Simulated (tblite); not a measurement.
# GFN2-xTB (tblite) on InAs: a test of settings

Which settings matter? One reference run, then one change at a time; some changes are unwise on purpose.

Program: tblite 0.8.0. Level of theory: GFN2-xTB (tblite), atoms fixed, no spin polarisation. These are calculated values, not measurements.

**1. The system as given**

The structure is trigonal, space group P3m1 (No. 156). The conventional cell has a = 4.316 Å, b = 4.316 Å, c = 24.600 Å, α = 90.00°, β = 90.00°, γ = 120.00°. In (site symmetry 3m) has 3 As at 2.56 Å as nearest neighbours. As (site symmetry 3m) has 3 In at 2.56 Å as nearest neighbours.

As a file:

```cif
data_structure
_symmetry_space_group_name_H-M 'P3m1'
_symmetry_Int_Tables_number 156
_cell_length_a 4.3156
_cell_length_b 4.3156
_cell_length_c 24.6000
_cell_angle_alpha 90.000
_cell_angle_beta 90.000
_cell_angle_gamma 120.000
_cell_volume 396.77
loop_
_atom_site_label
_atom_site_type_symbol
_atom_site_symmetry_multiplicity
_atom_site_Wyckoff_symbol
_atom_site_fract_x
_atom_site_fract_y
_atom_site_fract_z
_atom_site_occupancy
In1 In 1 b 0.33333 0.66667 0.32104 1
As1 As 1 c 0.66667 0.33333 0.34562 1
```

The cell holds a single layer (honeycomb monolayer) with vacuum along c; the form is built, and need not be the compound's stable one.

**2. The reference run**

File run.py:

```python
import json
from ase import Atoms
from ase.build import make_supercell
from ase.units import Bohr, GPa, Hartree
from tblite.interface import Calculator

atoms = Atoms(['In', 'As'],
              cell=[[4.315571, 0.0, -0.0], [-2.157785, 3.737394, -0.0], [-0.0, -0.0, 24.6]],
              scaled_positions=[[0.333333, 0.666667, 0.321044], [0.666667, 0.333333, 0.345622]],
              pbc=True)
cluster = make_supercell(atoms, [[3, 0, 0], [0, 3, 0], [0, 0, 1]])
calc = Calculator('GFN2-xTB', cluster.numbers, cluster.positions / Bohr, lattice=cluster.cell[:] / Bohr, periodic=cluster.pbc)
calc.set('temperature', 0.02 / Hartree)
calc.set('max-iter', 150)
res = calc.singlepoint()
levels = res.get('orbital-energies') * Hartree
nv = round(res.get('orbital-occupations').sum() / 2)
cells = len(cluster) // len(atoms)
out = {'energy_per_cell': res.get('energy') * Hartree / cells, 'homo': levels[nv - 1], 'lumo': levels[nv],
       'stress': (-res.get('virial') * Hartree / cluster.get_volume() / GPa).tolist(), 'charges': res.get('charges')[:len(atoms)].tolist(), 'electrons': 2 * nv / cells}
json.dump(out, open('results.json', 'w'))
for key, value in out.items():
    print(key, value)
```

Launch:

```bash
$ python run.py
```

The log of the run:

```text
------------------------------------------------------------
  cycle        total energy    energy error   density error
------------------------------------------------------------
      1     -31.74161477590  -3.1821322E+01   3.0444435E-01
      2     -32.18921913837  -4.4760436E-01   6.5018852E-01
      3     -32.14950623512   3.9712903E-02   6.9449062E-01
      4     -32.36190612201  -2.1239989E-01   3.2672560E-02
      5     -32.36743816509  -5.5320431E-03   2.5324630E-02
      6     -32.36743354365   4.6214370E-06   2.5114497E-02
      7     -32.36746369050  -3.0146851E-05   2.2562030E-03
      8     -32.36746746556  -3.7750581E-06   1.2929541E-03
      9     -32.36746949239  -2.0268301E-06   3.4608382E-04
     10     -32.36746977275  -2.8036159E-07   1.8947203E-04
     11     -32.36746980883  -3.6074589E-08   1.0811694E-04
     12     -32.36746981319  -4.3659867E-09   4.9789217E-05
     13     -32.36746981673  -3.5358525E-09   1.0609393E-05
------------------------------------------------------------

 total:                                   0.269 sec
energy_per_cell -97.86263509056431
homo -8.774549874463991
lumo -8.024613241425367
stress [[1.1998611895701694, 1.0445806723523393e-05, -7.609884897148877e-06], [1.0445806723522324e-05, 1.199874101652869, 4.599032063842777e-06], [-7.609884897149906e-06, 4.599032063846093e-06, 0.22034473496118642]]
charges [0.007437619011376795, -0.007448754820910425]
electrons 8.0
```

It took 1.1 s on 1 thread of Arm Neoverse V1, shared host; peak memory 0.093 GiB.

Gap 0.75 eV. The 18 atoms of the cluster fold only a few k-points onto the zone centre, so gap and energy may not be converged in the cluster's size.

**3. Change: method = IPEA1-xTB**

run.py: that of step 2 with these lines changed.

```diff
@@ -11,3 +11,3 @@
 cluster = make_supercell(atoms, [[3, 0, 0], [0, 3, 0], [0, 0, 1]])
-calc = Calculator('GFN2-xTB', cluster.numbers, cluster.positions / Bohr, lattice=cluster.cell[:] / Bohr, periodic=cluster.pbc)
+calc = Calculator('IPEA1-xTB', cluster.numbers, cluster.positions / Bohr, lattice=cluster.cell[:] / Bohr, periodic=cluster.pbc)
 calc.set('temperature', 0.02 / Hartree)
```

Launch:

```bash
$ python run.py
```

The log of the run:

```text
------------------------------------------------------------
  cycle        total energy    energy error   density error
------------------------------------------------------------
      1     -39.72815690220  -3.9926512E+01   3.9048875E-01
      2     -39.74223526738  -1.4078365E-02   2.3510536E-01
      3     -39.71900037936   2.3234888E-02   8.0071243E-02
      4     -39.74855560556  -2.9555226E-02   3.3342008E-03
      5     -39.74855620820  -6.0264385E-07   4.0449152E-04
      6     -39.74855625232  -4.4119339E-08   2.0980984E-06
------------------------------------------------------------

 total:                                   0.214 sec
energy_per_cell -120.17925645479158
homo -9.919905976536306
lumo -8.668977360302618
stress [[0.8886438598659423, 2.4010437300342034e-05, -1.403953168062036e-05], [2.4010437300308526e-05, 0.8886734972388288, 8.489547422944212e-06], [-1.4039531680565387e-05, 8.489547422922825e-06, 0.04866460949567853]]
charges [0.035401006477444374, -0.03540100647665145]
electrons 8.0
```

It took 1 s on 1 thread of Arm Neoverse V1, shared host; peak memory 0.096 GiB.

Totals of another method or basis aren't compared here.

**4. Change: accuracy = 0.01**

run.py: that of step 3 with these lines changed.

```diff
@@ -11,5 +11,6 @@
 cluster = make_supercell(atoms, [[3, 0, 0], [0, 3, 0], [0, 0, 1]])
-calc = Calculator('IPEA1-xTB', cluster.numbers, cluster.positions / Bohr, lattice=cluster.cell[:] / Bohr, periodic=cluster.pbc)
+calc = Calculator('GFN2-xTB', cluster.numbers, cluster.positions / Bohr, lattice=cluster.cell[:] / Bohr, periodic=cluster.pbc)
 calc.set('temperature', 0.02 / Hartree)
 calc.set('max-iter', 150)
+calc.set('accuracy', 0.01)
 res = calc.singlepoint()
```

Launch:

```bash
$ python run.py
```

The log of the run:

```text
------------------------------------------------------------
  cycle        total energy    energy error   density error
------------------------------------------------------------
      1     -31.74161477590  -3.1821322E+01   3.0444435E-01
      2     -32.18921913837  -4.4760436E-01   6.5018852E-01
      3     -32.14950623512   3.9712903E-02   6.9449062E-01
      4     -32.36190612201  -2.1239989E-01   3.2672560E-02
      5     -32.36743816509  -5.5320431E-03   2.5324630E-02
      6     -32.36743354365   4.6214370E-06   2.5114497E-02
      7     -32.36746369050  -3.0146851E-05   2.2562030E-03
      8     -32.36746746556  -3.7750581E-06   1.2929541E-03
      9     -32.36746949239  -2.0268301E-06   3.4608382E-04
     10     -32.36746977275  -2.8036159E-07   1.8947203E-04
     11     -32.36746980883  -3.6074589E-08   1.0811694E-04
     12     -32.36746981319  -4.3659867E-09   4.9789217E-05
     13     -32.36746981673  -3.5358525E-09   1.0609393E-05
     14     -32.36746981721  -4.7921134E-10   5.1862642E-06
     15     -32.36746981722  -9.7273301E-12   3.9993398E-06
     16     -32.36746981721   7.8372864E-12   4.0978099E-06
     17     -32.36746981718   3.5221603E-11   3.7006553E-06
     18     -32.36746981718  -5.5706550E-12   2.0021111E-06
     19     -32.36746981718  -2.7426950E-12   1.0291467E-06
     20     -32.36746981718  -4.2632564E-14   2.5931527E-07
     21     -32.36746981718   0.0000000E+00   5.5374790E-08
------------------------------------------------------------

 total:                                   0.290 sec
energy_per_cell -97.86263509193769
homo -8.77456485978438
lumo -8.024625304841189
stress [[1.199849012271024, 1.667221153657101e-05, -9.590423605872008e-06], [1.6672211536578675e-05, 1.199869668647595, 5.830727790154731e-06], [-9.590423605879396e-06, 5.8307277901599e-06, 0.2203438653416454]]
charges [0.007446557709516466, -0.007446032381057205]
electrons 8.0
```

Wall time 1.1 s (1 thread of Arm Neoverse V1, shared host); peak memory 0.093 GiB.

Against the reference run the gap moves by 0.00 eV and the energy by 0.0 meV/atom.

**5. Change: temperature = 0.1**

run.py: that of step 4 with these lines changed.

```diff
@@ -12,5 +12,4 @@
 calc = Calculator('GFN2-xTB', cluster.numbers, cluster.positions / Bohr, lattice=cluster.cell[:] / Bohr, periodic=cluster.pbc)
-calc.set('temperature', 0.02 / Hartree)
+calc.set('temperature', 0.1 / Hartree)
 calc.set('max-iter', 150)
-calc.set('accuracy', 0.01)
 res = calc.singlepoint()
```

Launch:

```bash
$ python run.py
```

The log of the run:

```text
------------------------------------------------------------
  cycle        total energy    energy error   density error
------------------------------------------------------------
      1     -31.74305727117  -3.1822765E+01   3.0484621E-01
      2     -32.18900738475  -4.4595011E-01   6.4940932E-01
      3     -32.14778638756   4.1220997E-02   6.9524582E-01
      4     -32.36250605795  -2.1471967E-01   3.1374644E-02
      5     -32.36800278477  -5.4967268E-03   2.4589392E-02
      6     -32.36799988381   2.9009643E-06   2.4515821E-02
      7     -32.36802675287  -2.6869057E-05   2.2812343E-03
      8     -32.36803083932  -4.0864523E-06   1.3242151E-03
      9     -32.36803290453  -2.0652101E-06   4.0556589E-04
     10     -32.36803326354  -3.5901421E-07   1.8516341E-04
     11     -32.36803329495  -3.1405854E-08   1.0579309E-04
     12     -32.36803329822  -3.2744580E-09   6.4511359E-05
     13     -32.36803330411  -5.8849068E-09   1.1750828E-05
------------------------------------------------------------

 total:                                   0.254 sec
energy_per_cell -97.86433878751843
homo -8.776549638835716
lumo -8.025291903435663
stress [[1.2192892146843541, 1.0704615209496962e-05, -7.575088198452326e-06], [1.0704615209483164e-05, 1.2193024230242788, 4.582872304283981e-06], [-7.575088198454312e-06, 4.582872304287744e-06, 0.2139734724401256]]
charges [0.007594536816932729, -0.00759922962431081]
electrons 8.0
```

Run time: 0.98 s. Hardware: 1 thread of Arm Neoverse V1, shared host; peak memory 0.093 GiB.

Against the reference run the gap moves by 0.00 eV and the energy by -0.9 meV/atom.

**6. Change: temperature = 2.0**

run.py: that of step 5 with these lines changed.

```diff
@@ -12,3 +12,3 @@
 calc = Calculator('GFN2-xTB', cluster.numbers, cluster.positions / Bohr, lattice=cluster.cell[:] / Bohr, periodic=cluster.pbc)
-calc.set('temperature', 0.1 / Hartree)
+calc.set('temperature', 2.0 / Hartree)
 calc.set('max-iter', 150)
```

Launch:

```bash
$ python run.py
```

The log of the run:

```text
------------------------------------------------------------
  cycle        total energy    energy error   density error
------------------------------------------------------------
      1     -34.07444667785  -3.4154154E+01   8.8417938E-01
      2     -34.29927221475  -2.2482554E-01   5.7315450E-01
      3     -34.33444477292  -3.5172558E-02   3.1508554E-01
      4     -34.40699943798  -7.2554665E-02   3.7189280E-02
      5     -34.40771803468  -7.1859669E-04   1.8466798E-02
      6     -34.40794532028  -2.2728561E-04   9.9737175E-03
      7     -34.40798512586  -3.9805576E-05   1.0707894E-03
      8     -34.40799083750  -5.7116395E-06   6.0624279E-04
      9     -34.40799215898  -1.3214829E-06   3.1528932E-04
     10     -34.40799232846  -1.6948047E-07   1.2609458E-04
     11     -34.40799234914  -2.0677014E-08   1.4671267E-05
------------------------------------------------------------

 total:                                   0.251 sec
energy_per_cell -104.03212912621203
homo -9.942233627932788
lumo -9.16403528916604
stress [[3.6466853948254507, 2.1048609219801213e-05, -7.766598922322005e-06], [2.104860921971231e-05, 3.6467100128052614, 4.817861359235084e-06], [-7.766598922315708e-06, 4.8178613592577515e-06, 0.4606191568073026]]
charges [-0.00898846421967131, 0.008977208096718842]
electrons 8.0
```

Wall time 1 s (1 thread of Arm Neoverse V1, shared host); peak memory 0.093 GiB.

Against the reference run the gap moves by +0.03 eV and the energy by -3084.7 meV/atom. At a high electronic temperature the free energy holds a large −TS term.

**7. Change: cluster = 1x1x1**

run.py: that of step 6 with these lines changed.

```diff
@@ -10,5 +10,5 @@
               pbc=True)
-cluster = make_supercell(atoms, [[3, 0, 0], [0, 3, 0], [0, 0, 1]])
+cluster = make_supercell(atoms, [[1, 0, 0], [0, 1, 0], [0, 0, 1]])
 calc = Calculator('GFN2-xTB', cluster.numbers, cluster.positions / Bohr, lattice=cluster.cell[:] / Bohr, periodic=cluster.pbc)
-calc.set('temperature', 2.0 / Hartree)
+calc.set('temperature', 0.02 / Hartree)
 calc.set('max-iter', 150)
```

Launch:

```bash
$ python run.py
```

The log of the run:

```text
------------------------------------------------------------
  cycle        total energy    energy error   density error
------------------------------------------------------------
      1     -3.229449123565  -3.2383055E+00   8.5603156E-01
      2     -3.336357157898  -1.0690803E-01   6.9363591E-01
      3     -3.380016487007  -4.3659329E-02   2.8268860E-01
      4     -3.367037949698   1.2978537E-02   2.6025897E-01
      5     -3.381236947357  -1.4198998E-02   4.9609926E-02
      6     -3.381265950691  -2.9003333E-05   4.1613409E-02
      7     -3.381446124689  -1.8017400E-04   2.2705026E-02
      8     -3.381464201523  -1.8076833E-05   6.3571958E-03
      9     -3.381466391902  -2.1903793E-06   2.2500125E-03
     10     -3.381466790597  -3.9869511E-07   5.0735688E-04
     11     -3.381466809307  -1.8710258E-08   3.4232493E-05
     12     -3.381466809334  -2.6622260E-11   5.4152913E-05
     13     -3.381466809392  -5.8087313E-11   1.8996404E-06
------------------------------------------------------------

 total:                                   0.041 sec
energy_per_cell -92.01439867895235
homo -9.201412631285748
lumo -8.779380597883424
stress [[9.344802881768889, 3.102943470760125e-06, -6.1493037722200535e-06], [3.1029434705276883e-06, 9.344800034106497, 3.7338318678704515e-06], [-6.149303772220672e-06, 3.7338318678171367e-06, 0.9375279746968159]]
charges [0.1505175609415466, -0.15051756094154162]
electrons 8.0
```

It took 0.83 s on 1 thread of Arm Neoverse V1, shared host; peak memory 0.091 GiB.

Against the reference run the gap moves by -0.33 eV and the energy by +2924.1 meV/atom. One cell at the zone centre alone can't describe the crystal.

**8. Change: cluster = 4x4x1**

run.py: that of step 7 with these lines changed.

```diff
@@ -10,3 +10,3 @@
               pbc=True)
-cluster = make_supercell(atoms, [[1, 0, 0], [0, 1, 0], [0, 0, 1]])
+cluster = make_supercell(atoms, [[4, 0, 0], [0, 4, 0], [0, 0, 1]])
 calc = Calculator('GFN2-xTB', cluster.numbers, cluster.positions / Bohr, lattice=cluster.cell[:] / Bohr, periodic=cluster.pbc)
```

Launch:

```bash
$ python run.py
```

The log of the run:

```text
------------------------------------------------------------
  cycle        total energy    energy error   density error
------------------------------------------------------------
      1     -56.54416162169  -5.6685864E+01   3.0307487E-01
      2     -57.29097052702  -7.4680891E-01   7.1813328E-01
      3     -57.21906975489   7.1900772E-02   7.6596619E-01
      4     -57.61548440916  -3.9641465E-01   3.1586133E-02
      5     -57.62342696406  -7.9425549E-03   2.2554974E-02
      6     -57.62334876252   7.8201537E-05   2.4064377E-02
      7     -57.62344482212  -9.6059600E-05   2.3427335E-03
      8     -57.62345026429  -5.4421685E-06   1.5929513E-03
      9     -57.62345282702  -2.5627268E-06   1.1529571E-03
     10     -57.62345561136  -2.7843441E-06   2.2249898E-04
     11     -57.62345560196   9.4041326E-09   1.5413391E-04
     12     -57.62345560986  -7.9019742E-09   1.1907953E-04
     13     -57.62345563155  -2.1689786E-08   7.1155249E-06
------------------------------------------------------------

 total:                                   0.610 sec
energy_per_cell -98.00088095300643
homo -8.781202859095076
lumo -8.016575085901339
stress [[0.9879916797211362, 1.1690602080177503e-05, -7.718511275115789e-06], [1.1690602080127137e-05, 0.9880061460508147, 4.665659191152529e-06], [-7.718511275112963e-06, 4.665659191132085e-06, 0.18931048916407894]]
charges [-0.0009072791129461355, 0.0009052452648332099]
electrons 8.0
```

Wall time 1.3 s (1 thread of Arm Neoverse V1, shared host); peak memory 0.1 GiB.

Against the reference run the gap moves by +0.01 eV and the energy by -69.1 meV/atom. Another cluster folds other k-points onto the zone centre, and changes which images the real-space sums reach.

**9. Results**

| change | ends | gap (eV) | energy (meV/atom) | pressure (GPa) | time |
| --- | --- | --- | --- | --- | --- |
| none | converged | 0.75 | 0 | – | 1.1 s |
| method = IPEA1-xTB | converged | +0.50 | – | – | 1 s |
| accuracy = 0.01 | converged | 0.00 | 0.0 | – | 1.1 s |
| temperature = 0.1 | converged | 0.00 | -0.9 | – | 0.98 s |
| temperature = 2.0 | converged | +0.03 | -3084.7 | – | 1 s |
| cluster = 1x1x1 | converged | -0.33 | +2924.1 | – | 0.83 s |
| cluster = 4x4x1 | converged | +0.01 | -69.1 | – | 1.3 s |

The first row holds values, the others changes from it. Keys are the program's: temperature in eV (tblite) or K (CP2K), cutoffs in Ry, CUTOFP in Å. Among the numerical settings, temperature = 2.0 moves the energy most (-3084.7 meV/atom). The changed runs test settings; they are no properties of the crystal.
